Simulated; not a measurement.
# Ni in Ir(111), 2x2: scattering by a point defect, part 2 of 3

Wanted: the reflection from a plane of defects, Ni in Ir(111), 2x2, and the resistivity it implies.

unnamed code; plane-wave DFT, PBE, PAW files, collinear spin; ballistic transport by layer matching (Landauer), zero bias; PAW set soft_1 (the session's first sound run).

So far: The structure; Transmission at ideal sites.

### 2. Transmission at ideal sites (continued)

Electrostatic potential energy in the ca plane at fractional y = 0.083, with atoms of Ni and Ir within 0.2 Å of it. With pseudopotentials it is smooth inside the atoms' cores, unlike the true potential.

Ten even steps from '0' (-42 eV) to '9' (27 eV), each cell a mean:
```
99999621379988999999998400038999999999999500
99998300058999999999998400048999999998899742
99998300159999999999999631379988899975579987
99999632589876799987899987899976789842369999
98999988899732479875789999999875789853479987
88999999999632489876799998899987899986789841
88999976799865799988999866679999999999999510
99999621379988999999999789869999999999999500
99998300058999999999999689879999999998899742
99998300159999999999999866689988899975579987
99999632589876799987899998999976789842369999
98999988899732489875789999999875789853479987
88999999999632489876799986789987899986789841
88999976799865799988999721269999999999999510
```
Columns run along c (16.0 Å, from fractional 0.13 to 0.78 of the cell; values clipped at the 3rd and 97th percentile), rows up along a (5.4 Å). Atoms in or near the plane, at fractional coordinates: Ni at (0.50, 0.42), Ir at (0.50, 0.92).

Nearest the Fermi level spin up passes 4.82 of 6.60 channels of the lower lead and spin down 4.80 of 6.60.

### 3. Resistance at ideal sites

This step: plane-wave DFT, PBE, PAW files, collinear spin; ballistic transport by layer matching (Landauer), zero bias; area resistance of the defect plane and resistivity an atomic per cent; PAW set soft_1.

This step gave:

```yaml
area_resistance: 0.1811 fΩ m²
t_over_the_leads_mean_channel_count: 0.7359
spin_asymmetry_gamma: 0.005184 (R down - R up) / (R down + R up)
resistivity_per_at_scaled_from_this_dense_plane_with_the_factor_3_over_4_for_isotropic_scattering: 2.451 µΩ cm
```

Averaged over the energies near the Fermi level, 73.6 % of the channels pass, which makes 0.181 fΩ m².

By hand, with means over the energies near the Fermi level: RA per spin = A (h/e²)(1/T − ½[1/N₁ + 1/N₂]); spin up: 25.53×10⁻²⁰ m² × 25 813 Ω × (1/4.811 − ½[1/6.528 + 1/6.528]) = 0.360 fΩ m²; spin down: 25.53×10⁻²⁰ m² × 25 813 Ω × (1/4.797 − ½[1/6.528 + 1/6.528]) = 0.364 fΩ m². The spins conduct in parallel, so 1/RA = 1/0.360 + 1/0.364 and RA = 0.181 fΩ m²; γ = (0.364 − 0.360)/(0.364 + 0.360) = 0.005.

### 4. Relaxing the neighbours

The neighbours of the defect are let go while the lead's layers stay on their sites, since a lead must repeat to 0.01 Å.

This step: plane-wave DFT, PBE, PAW files, collinear spin; relaxation with the lead's layers held; PAW set soft_1.

Input file input.yaml:

```yaml
crystal:
  lattice:
    - [5.4297315514, 0.0, 0.0]
    - [-2.7148657757, 4.7022854592, 0.0]
    - [-1.3574328878, 0.7837142432, 24.3834648588]
  atoms:
    - { symbol: Ir, position: [0.0075757576, 0.9924242424, 0.0454545455] }
    - { symbol: Ir, position: [0.0075757576, 0.4924242424, 0.0454545455] }
    - { symbol: Ir, position: [0.5075757576, 0.9924242424, 0.0454545455] }
    - { symbol: Ir, position: [0.5075757576, 0.4924242424, 0.0454545455] }
    - { symbol: Ir, position: [0.1893939394, 0.3106060606, 0.1363636364] }
    - { symbol: Ir, position: [0.1893939394, 0.8106060606, 0.1363636364] }
    - { symbol: Ir, position: [0.6893939394, 0.3106060606, 0.1363636364] }
    - { symbol: Ir, position: [0.6893939394, 0.8106060606, 0.1363636364] }
    - { symbol: Ir, position: [0.3712121212, 0.1287878788, 0.2272727273] }
    - { symbol: Ir, position: [0.3712121212, 0.6287878788, 0.2272727273] }
    - { symbol: Ir, position: [0.8712121212, 0.1287878788, 0.2272727273] }
    - { symbol: Ir, position: [0.8712121212, 0.6287878788, 0.2272727273] }
    - { symbol: Ir, position: [0.053030303, 0.946969697, 0.3181818182] }
    - { symbol: Ir, position: [0.053030303, 0.446969697, 0.3181818182] }
    - { symbol: Ir, position: [0.553030303, 0.946969697, 0.3181818182] }
    - { symbol: Ir, position: [0.553030303, 0.446969697, 0.3181818182] }
    - { symbol: Ir, position: [0.2348484848, 0.2651515152, 0.4090909091] }
    - { symbol: Ir, position: [0.2348484848, 0.7651515152, 0.4090909091] }
    - { symbol: Ir, position: [0.7348484848, 0.2651515152, 0.4090909091] }
    - { symbol: Ir, position: [0.7348484848, 0.7651515152, 0.4090909091] }
    - { symbol: Ni, position: [0.4166666667, 0.0833333333, 0.5], spin: 1.0 }
    - { symbol: Ir, position: [0.4166666667, 0.5833333333, 0.5] }
    - { symbol: Ir, position: [0.9166666667, 0.0833333333, 0.5] }
    - { symbol: Ir, position: [0.9166666667, 0.5833333333, 0.5] }
    - { symbol: Ir, position: [0.0984848485, 0.9015151515, 0.5909090909] }
    - { symbol: Ir, position: [0.0984848485, 0.4015151515, 0.5909090909] }
    - { symbol: Ir, position: [0.5984848485, 0.9015151515, 0.5909090909] }
    - { symbol: Ir, position: [0.5984848485, 0.4015151515, 0.5909090909] }
    - { symbol: Ir, position: [0.2803030303, 0.2196969697, 0.6818181818] }
    - { symbol: Ir, position: [0.2803030303, 0.7196969697, 0.6818181818] }
    - { symbol: Ir, position: [0.7803030303, 0.2196969697, 0.6818181818] }
    - { symbol: Ir, position: [0.7803030303, 0.7196969697, 0.6818181818] }
    - { symbol: Ir, position: [0.4621212121, 0.0378787879, 0.7727272727] }
    - { symbol: Ir, position: [0.4621212121, 0.5378787879, 0.7727272727] }
    - { symbol: Ir, position: [0.9621212121, 0.0378787879, 0.7727272727] }
    - { symbol: Ir, position: [0.9621212121, 0.5378787879, 0.7727272727] }
    - { symbol: Ir, position: [0.1439393939, 0.8560606061, 0.8636363636] }
    - { symbol: Ir, position: [0.1439393939, 0.3560606061, 0.8636363636] }
    - { symbol: Ir, position: [0.6439393939, 0.8560606061, 0.8636363636] }
    - { symbol: Ir, position: [0.6439393939, 0.3560606061, 0.8636363636] }
    - { symbol: Ir, position: [0.3257575758, 0.1742424242, 0.9545454545] }
    - { symbol: Ir, position: [0.3257575758, 0.6742424242, 0.9545454545] }
    - { symbol: Ir, position: [0.8257575758, 0.1742424242, 0.9545454545] }
    - { symbol: Ir, position: [0.8257575758, 0.6742424242, 0.9545454545] }
magnetization:
  spin_polarized: true
kpoints:
  mp_grid: { grid: [5, 5, 1] }
hamiltonian:
  xc: pbe
  pseudopotentials: { kind: paw, paw: { folder: soft_1 } }
scf:
  occupations: { method: fermi_dirac, width: 0.1 }
relax:
  f_tol: 0.03
  max_steps: 40
  constraints:
    - { sites: [0, 1, 2, 3, 4, 5, 6, 7, 8, 9, 10, 11, 32, 33, 34, 35, 36, 37, 38, 39, 40, 41, 42, 43] }
```

On the command line:

```bash
> dft run input.yaml --threads 4 --pin off --max-ram 15360MiB --backend cpu --events-out ev --progress --plain --runs-dir out
```

Numbers of over 12 decimals in the logs are rounded to 6 here.

The log of the run:

```text
[...]
Crystal: 44 atoms, lattice volume = 622.562 Å³
Basis set: ecut = 420 eV, 12125 PW (Γ), exchange–correlation on 80×80×360 points (8 copies of the dense FFT grid, shifted against one another)
Bands: 450, of which v1, the nominal top of the filled ones, is band 375 counted from 1 (374 counted from 0)
Symmetry: 4 space group operations
[...]
k-points: 9 of 25
[...]
Starting moments: Σ|m| = 1 μB on 1 of 44 sites
[...]
SCF iter  20: F=-519123.919199 eV  HF=-519123.919207 eV  |F-HF|=8.11e-6  |Δ(HF+E_count)|=   7.20e-7  Δρ=1.38e-5 (↑1.10e-5 ↓1.38e-5)  dr2=9.09e-6  dr2_m=7.68e-8  M=0.030 μB ∫|m|=0.034 μB  ethr=1.11e-9  ⟨swp⟩=2.0  Hψ=24296  notcnv=0
SCF 1 converged in 20 iterations: F = -519123.919199 eV  dr2 = 9.09e-6
[...]
relax step   1: F+E_penalty+E_count = -519123.91919886 eV  Δ(F+E_penalty+E_count) = +0.000e0 eV  max|allowed force component| = 4.026e-1 eV/Å  Δτ_max = 0.0000 Å  (20 SCF iters, dr2 threshold 2.25e-5 eV, accepted)
[...]
Starting moments: Σ|m| = 1 μB on 1 of 44 sites; this step starts from the density that it was given
[...]
SCF iter  12: F=-519123.905062 eV  HF=-519123.905064 eV  |F-HF|=1.98e-6  |Δ(HF+E_count)|=   3.73e-7  Δρ=8.87e-6 (↑8.87e-6 ↓4.02e-6)  dr2=2.10e-6  dr2_m=4.60e-8  M=0.025 μB ∫|m|=0.028 μB  ethr=6.99e-11  ⟨swp⟩=1.0  Hψ=23171  notcnv=0
the starting moments were not kept: the SCF closed with an absolute magnetisation of 2.8e-2 μB, where they sum to 1 μB in size (1 site). That is at most 0.1 of that sum.
SCF 2 converged in 12 iterations: F = -519123.905062 eV  dr2 = 2.10e-6
relax step   2: F+E_penalty+E_count = -519123.90506181 eV  Δ(F+E_penalty+E_count) = +1.414e-2 eV  max|allowed force component| = 5.172e-1 eV/Å  Δτ_max = 0.0554 Å  (12 SCF iters, dr2 threshold 1.01e-5 eV, rejected (line search))
SCF iter   1: F=—  HF=-519123.948361 eV  |F-HF|=—  |Δ(HF+E_count)|=         —  Δρ=1.01e-3 (↑1.01e-3 ↓1.01e-3)  dr2=2.05e-2  dr2_m=2.27e-7  M=0.025 μB ∫|m|=0.028 μB  β_m=0.65  ethr=2.31e-5  ⟨swp⟩=3.1  Hψ=15240  notcnv=0  defer=446
[...]
SCF iter  23: F=-519123.948793 eV  HF=-519123.948793 eV  |F-HF|=2.04e-9  |Δ(HF+E_count)|=   3.84e-9  Δρ=1.83e-7 (↑1.83e-7 ↓1.83e-7)  dr2=2.05e-9  dr2_m=2.90e-13  M=-0.000 μB ∫|m|=0.000 μB  ethr=1.48e-12  ⟨swp⟩=1.5  Hψ=22597  notcnv=0
[...]
SCF 3 converged in 23 iterations: F = -519123.948793 eV  dr2 = 2.05e-9
relax step   3: F+E_penalty+E_count = -519123.94879275 eV  Δ(F+E_penalty+E_count) = -2.959e-2 eV  max|allowed force component| = 1.381e-2 eV/Å  Δτ_max = 0.0245 Å  (23 SCF iters, accepted)
SCF converged after 23 iterations
Magnetization: -0.0001 μB (374.4999 up, 374.5001 down)
Absolute magnetization: 0.0002 μB (∫|ρ↑−ρ↓|, with the PAW one-centre terms)
[...]
Per-site moments (μB) at R_I (Å): [(-2.788867575598573e-7, 1.119882), (-7.770793139476519e-9, 1.119882), (-9.226509863165142e-8, 1.119882), (-2.788867574988712e-7, 1.119882), (5.007255432109752e-8, 1.119882), (1.9055747425184945e-7, 1.119882), (1.9055747438216083e-7, 1.119882), (-5.240277004196838e-7, 1.119882), (-1.4527301990064783e-7, 1.119882), (3.4696927602829096e-7, 1.119882), (3.4696927608827625e-7, 1.119882),  [...]
Free energy (F): -519123.948793 eV
[...]
Internal energy: -519122.546598 eV  (E = F + TS)
E sigma→0 (E₀):  -519123.247695 eV
Entropy (-TS):   -1.402195 eV (-31.868 meV/atom)
Fermi energy:    25.500735 eV
[...]
--- Forces (eV/Å), atoms counted from 1 ---
  atom   1  Ir     0.00397758     0.00472195     0.00209273
  atom   2  Ir    -0.00440165     0.00254129     0.03246476
  atom   3  Ir     0.00542165    -0.00313019    -0.01926560
  atom   4  Ir    -0.00210054    -0.00580566     0.00209273
  atom   5  Ir     0.00357733    -0.00206537     0.03976428
  atom   6  Ir    -0.00819328    -0.00637707     0.02252796
  atom   7  Ir     0.00142606     0.01028413     0.02252796
  atom   8  Ir    -0.00305080     0.00176138    -0.02970276
  atom   9  Ir    -0.00589908     0.00340583     0.09193327
  atom  10  Ir    -0.04662788    -0.03236479     0.14690104
  atom  11  Ir     0.00471480     0.05656332     0.14690104
  atom  12  Ir     0.05461065    -0.03152948     0.15030573
  atom  13  Ir     0.00031573    -0.00015009    -0.01363429
  atom  14  Ir    -0.00007623     0.00004401     0.01380928
  atom  15  Ir    -0.00121262     0.00070011    -0.01347242
  atom  16  Ir     0.00028785    -0.00019839    -0.01363429
  atom  17  Ir     0.01123781    -0.00648815    -0.00122309
  atom  18  Ir     0.00072459     0.01322082    -0.00267243
  atom  19  Ir    -0.01108727    -0.00723792    -0.00267243
  atom  20  Ir    -0.00013068     0.00007545    -0.00728400
  atom  21  Ni     0.00000000    -0.00000000     0.00000000
  atom  22  Ir     0.00000000     0.00000000     0.00000000
  atom  23  Ir     0.00000000     0.00000000     0.00000000
  atom  24  Ir     0.00000000     0.00000000     0.00000000
  atom  25  Ir     0.01108727     0.00723792     0.00267243
  atom  26  Ir     0.00013068    -0.00007545     0.00728400
  atom  27  Ir    -0.01123781     0.00648815     0.00122309
  atom  28  Ir    -0.00072459    -0.01322082     0.00267243
  atom  29  Ir     0.00121262    -0.00070011     0.01347242
  atom  30  Ir    -0.00028785     0.00019839     0.01363429
  atom  31  Ir    -0.00031573     0.00015009     0.01363429
  atom  32  Ir     0.00007623    -0.00004401    -0.01380928
  atom  33  Ir     0.00589908    -0.00340583    -0.09193327
  atom  34  Ir     0.04662788     0.03236479    -0.14690104
  atom  35  Ir    -0.00471480    -0.05656332    -0.14690104
  atom  36  Ir    -0.05461065     0.03152948    -0.15030573
  atom  37  Ir    -0.00142606    -0.01028413    -0.02252796
  atom  38  Ir     0.00305080    -0.00176138     0.02970276
  atom  39  Ir    -0.00357733     0.00206537    -0.03976428
  atom  40  Ir     0.00819328     0.00637707    -0.02252796
  atom  41  Ir    -0.00542165     0.00313019     0.01926560
  atom  42  Ir     0.00210054     0.00580566    -0.00209273
  atom  43  Ir    -0.00397758    -0.00472195    -0.00209273
  atom  44  Ir     0.00440165    -0.00254129    -0.03246476
  max |Σ_I F_I| component: 2.78e-17 eV/Å
--- Relaxed structure (3 steps of the walk, 2 accepted, 0 SCFs on fresh bases) ---
  F+E_penalty+E_count = -519123.94879275 eV   max|allowed force component| = 1.381e-2 eV/Å
  atoms:
    - { symbol: Ir, position: [0.00757576, 0.992424, 0.0454545455] }
    - { symbol: Ir, position: [0.00757576, 0.492424, 0.0454545455] }
    - { symbol: Ir, position: [0.507576, 0.992424, 0.0454545455] }
    - { symbol: Ir, position: [0.507576, 0.492424, 0.0454545455] }
    - { symbol: Ir, position: [0.189394, 0.310606, 0.1363636364] }
    - { symbol: Ir, position: [0.189394, 0.810606, 0.1363636364] }
    - { symbol: Ir, position: [0.689394, 0.310606, 0.1363636364] }
    - { symbol: Ir, position: [0.689394, 0.810606, 0.1363636364] }
    - { symbol: Ir, position: [0.371212, 0.128788, 0.227273] }
    - { symbol: Ir, position: [0.371212, 0.628788, 0.2272727273] }
    - { symbol: Ir, position: [0.871212, 0.128788, 0.2272727273] }
    - { symbol: Ir, position: [0.871212, 0.628788, 0.227273] }
    - { symbol: Ir, position: [0.053204, 0.946979, 0.318471] }
    - { symbol: Ir, position: [0.053196, 0.446804, 0.319044] }
    - { symbol: Ir, position: [0.552948, 0.947052, 0.318468] }
    - { symbol: Ir, position: [0.553021, 0.446796, 0.318471] }
    - { symbol: Ir, position: [0.235397, 0.264603, 0.409962] }
    - { symbol: Ir, position: [0.235429, 0.765772, 0.409925] }
    - { symbol: Ir, position: [0.734228, 0.264571, 0.409925] }
    - { symbol: Ir, position: [0.735020, 0.764980, 0.410096] }
    - { symbol: Ni, position: [0.416667, 0.083333, 0.5] }
    - { symbol: Ir, position: [0.416667, 0.583333, 0.500000] }
    - { symbol: Ir, position: [0.916667, 0.083333, 0.500000] }
    - { symbol: Ir, position: [0.916667, 0.583333, 0.5] }
    - { symbol: Ir, position: [0.099106, 0.902096, 0.590075] }
    - { symbol: Ir, position: [0.098314, 0.401686, 0.589904] }
    - { symbol: Ir, position: [0.597937, 0.902063, 0.590038] }
    - { symbol: Ir, position: [0.597904, 0.400894, 0.590075] }
    - { symbol: Ir, position: [0.280386, 0.219614, 0.681532] }
    - { symbol: Ir, position: [0.280312, 0.719870, 0.681529] }
    - { symbol: Ir, position: [0.780130, 0.219688, 0.681529] }
    - { symbol: Ir, position: [0.780137, 0.719863, 0.680956] }
    - { symbol: Ir, position: [0.462121, 0.037879, 0.7727272727] }
    - { symbol: Ir, position: [0.462121, 0.537879, 0.7727272727] }
    - { symbol: Ir, position: [0.962121, 0.037879, 0.7727272727] }
    - { symbol: Ir, position: [0.962121, 0.537879, 0.7727272727] }
    - { symbol: Ir, position: [0.143939, 0.856061, 0.8636363636] }
    - { symbol: Ir, position: [0.143939, 0.356061, 0.8636363636] }
    - { symbol: Ir, position: [0.643939, 0.856061, 0.8636363636] }
    - { symbol: Ir, position: [0.643939, 0.356061, 0.8636363636] }
    - { symbol: Ir, position: [0.325758, 0.174242, 0.9545454545] }
    - { symbol: Ir, position: [0.325758, 0.674242, 0.9545454545] }
    - { symbol: Ir, position: [0.825758, 0.174242, 0.9545454545] }
    - { symbol: Ir, position: [0.825758, 0.674242, 0.9545454545] }
```

Wall time 18 min (4 threads of Arm Neoverse V1, shared host); peak memory 6.8 GiB.

The steps of the relaxation:

```
step  energy less that of the first step (eV)  largest force component (eV/Å)
   1                                   0.0000                          0.4026
   2                                   0.0141                          0.5172
   3                                  -0.0296                          0.0138
```

Relaxation step 2 was tried and not accepted.

Forces are held to the 4 operations that the run works with; a distortion that breaks them can't arise in this run.

The atoms that moved most (Å):

| atom | dx | dy | dz | length |
| --- | --- | --- | --- | --- |
| Ir26 | 0.000 | 0.000 | -0.025 | 0.025 |
| Ir20 | 0.000 | 0.000 | 0.025 | 0.025 |
| Ir27 | -0.003 | 0.002 | -0.021 | 0.022 |
| Ir17 | 0.003 | -0.002 | 0.021 | 0.022 |
| Ir32 | 0.000 | 0.000 | -0.021 | 0.021 |
| Ir14 | 0.000 | 0.000 | 0.021 | 0.021 |
| Ir19 | -0.003 | -0.002 | 0.020 | 0.021 |
| Ir28 | 0.000 | -0.004 | -0.020 | 0.021 |

Numbers from this step:

- free energy: -519123.9488 eV
- energy at zero smearing: -519123.2477 eV

The largest force component on a free atom ends at 0.014 eV/Å, under the tolerance of 0.03, after 3 steps.

(Part 2 of 3 ends here.)

[Logs are printed without paths, hosts, clocks, repeated set-up lines and the standing remarks that a program may print on its own settings, such as how far it seeks lower states.]

[Hosts, paths, dates, database ids (printed as entryN), source tags and the programs' standing remarks are cut or masked in the printed files.]
